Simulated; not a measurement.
A relaxation computed with an electronic-structure code, from input to last step.

```yaml
crystal:
  lattice:
    - [4.9994188158, 0.0, 0.0]
    - [0.0, 4.9994188158, 0.0]
    - [0.0, 0.0, 4.9994188158]
  atoms:
    - { symbol: Zn, position: [0.0, 0.0, 0.0] }
    - { symbol: Zn, position: [0.5, 0.5, 0.5] }
    - { symbol: Mo, position: [0.0, 0.5, 0.25] }
    - { symbol: Mo, position: [0.0, 0.5, 0.75] }
    - { symbol: Mo, position: [0.25, 0.0, 0.5] }
    - { symbol: Mo, position: [0.75, 0.0, 0.5] }
    - { symbol: Mo, position: [0.5, 0.75, 0.0] }
    - { symbol: Mo, position: [0.5, 0.25, 0.0] }
basis:
  ecutwfc: 420
kpoints:
  mp_grid: { grid: [4, 4, 4] }
hamiltonian:
  xc: pbe
scf:
  occupations: { method: gaussian, width: 0.1 }
  lower_state_search: "off"
output:
  forces: true
  stress: true
  eigenvalues: true
relax:
  adjacent_minimum: "off"
  f_tol: 0.04
  max_steps: 70
  cell: { stress_tol: 0.4 }
```

```bash
dft run input.yaml --threads 1 --pin off --max-ram 2560MiB --backend cpu --events-out ev --progress --plain --runs-dir out
```

Method: DFT PBE, scalar-relativistic, plane waves, PAW.

Of 4 frames 4 are shown, positions in Å and forces in eV/Å; the SCF threshold varies from step to step. Steps run on the plane waves of an earlier cell, with a Pulay correction in the pressure. The basis is chosen afresh for the last frame, the zero of the energies, and at times for earlier ones too; energy and pressure step there, also at an unchanged geometry. The mark taken_back stands on steps that the optimiser undid.

```xyz
8
Lattice="4.9994 0.0000 0.0000 0.0000 4.9994 0.0000 0.0000 0.0000 4.9994" Properties=species:S:1:pos:R:3:forces:R:3 pbc="T T T" step=1 free_energy_over_end_meV_per_atom=5.92 pressure_GPa=-5.02
Zn    0.0000    0.0000    0.0000    0.0000    0.0000    0.0000
Zn    2.4997    2.4997    2.4997    0.0000    0.0000    0.0000
Mo    0.0000    2.4997    1.2499    0.0000    0.0000    0.0000
Mo    0.0000    2.4997    3.7496    0.0000    0.0000    0.0000
Mo    1.2499    0.0000    2.4997    0.0000    0.0000    0.0000
Mo    3.7496    0.0000    2.4997    0.0000    0.0000    0.0000
Mo    2.4997    3.7496    0.0000    0.0000    0.0000    0.0000
Mo    2.4997    1.2499    0.0000    0.0000    0.0000    0.0000
8
Lattice="4.9013 0.0000 0.0000 0.0000 4.9013 0.0000 0.0000 0.0000 4.9013" Properties=species:S:1:pos:R:3:forces:R:3 pbc="T T T" step=2 free_energy_over_end_meV_per_atom=13.12 pressure_GPa=8.43 taken_back
Zn    0.0000    0.0000    0.0000    0.0000    0.0000    0.0000
Zn    2.4507    2.4507    2.4507    0.0000    0.0000    0.0000
Mo    0.0000    2.4507    1.2253    0.0000    0.0000    0.0000
Mo    0.0000    2.4507    3.6760    0.0000    0.0000    0.0000
Mo    1.2253    0.0000    2.4507    0.0000    0.0000    0.0000
Mo    3.6760    0.0000    2.4507    0.0000    0.0000    0.0000
Mo    2.4507    3.6760    0.0000    0.0000    0.0000    0.0000
Mo    2.4507    1.2253    0.0000    0.0000    0.0000    0.0000
8
Lattice="4.9619 0.0000 0.0000 0.0000 4.9619 0.0000 0.0000 0.0000 4.9619" Properties=species:S:1:pos:R:3:forces:R:3 pbc="T T T" step=3 free_energy_over_end_meV_per_atom=-0.15 pressure_GPa=-0.31
Zn    0.0000    0.0000    0.0000    0.0000    0.0000    0.0000
Zn    2.4809    2.4809    2.4809    0.0000    0.0000    0.0000
Mo    0.0000    2.4809    1.2405    0.0000    0.0000    0.0000
Mo    0.0000    2.4809    3.7214    0.0000    0.0000    0.0000
Mo    1.2405    0.0000    2.4809    0.0000    0.0000    0.0000
Mo    3.7214    0.0000    2.4809    0.0000    0.0000    0.0000
Mo    2.4809    3.7214    0.0000    0.0000    0.0000    0.0000
Mo    2.4809    1.2405    0.0000    0.0000    0.0000    0.0000
8
Lattice="4.9619 0.0000 0.0000 0.0000 4.9619 0.0000 0.0000 0.0000 4.9619" Properties=species:S:1:pos:R:3:forces:R:3 pbc="T T T" step=4 free_energy_over_end_meV_per_atom=0.00 pressure_GPa=-0.31
Zn    0.0000    0.0000    0.0000    0.0000    0.0000    0.0000
Zn    2.4809    2.4809    2.4809    0.0000    0.0000    0.0000
Mo    0.0000    2.4809    1.2405    0.0000    0.0000    0.0000
Mo    0.0000    2.4809    3.7214    0.0000    0.0000    0.0000
Mo    1.2405    0.0000    2.4809    0.0000    0.0000    0.0000
Mo    3.7214    0.0000    2.4809    0.0000    0.0000    0.0000
Mo    2.4809    3.7214    0.0000    0.0000    0.0000    0.0000
Mo    2.4809    1.2405    0.0000    0.0000    0.0000    0.0000
```

The start puts this composition into another compound's structure type, which needn't suit it. At the end the space group is Pm-3n (tolerance 0.05 Å).

Time: 26 s on 1 thread of Intel(R) Xeon(R) Platinum 8488C (Sapphire Rapids), on a shared host, peak memory 0.46 GiB.

The k mesh is coarse.